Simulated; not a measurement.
# GaF: equation of state with PBE

Crystal: GaF.

```xyz
2
Lattice="2.8877 0.0000 0.0000 0.0000 2.8877 0.0000 0.0000 0.0000 3.9161" Properties=species:S:1:pos:R:3 pbc="T T T"
Ga    0.0000    0.0000    0.0000
F     1.4438    1.4438    1.9581
```

The cell was built by a generator and needn't be a form met in nature.

```yaml
Program: an electronic-structure code
Task: equation of state
Functional: PBE
Potentials_or_basis: all-electron LAPW, scalar-relativistic
Basis_error_allowed: 0.0005 eV/atom
k_mesh: 9 × 9 × 7
Occupations: fermi-dirac, width 0.05 eV
Spin: no spin polarisation
```

```yaml
Equilibrium_volume: "14.79 Å³/atom (rough: see the caveat)"
Bulk_modulus_at_fixed_shape_and_positions: 48 GPa (rough)
```

Energy against volume, from the lowest point:
```
volume (Å³/atom)  energy (meV/atom)
          15.348               0.00
          15.674               4.13
          16.001               9.80
          16.327              16.85
          16.654              25.11
          16.981              34.43
          17.307              44.71
```

All runs of the series together: 2.8 min on 1 thread of Intel(R) Xeon(R) Processor @ 2.50GHz (Skylake/Cascade Lake) (shared host).

Caveat: the minimum lies near or beyond the end of the volumes run; the cell was scaled at fixed shape and fractional positions, which overstates the stiffness of a crystal with free parameters, most of all of layers and chains.
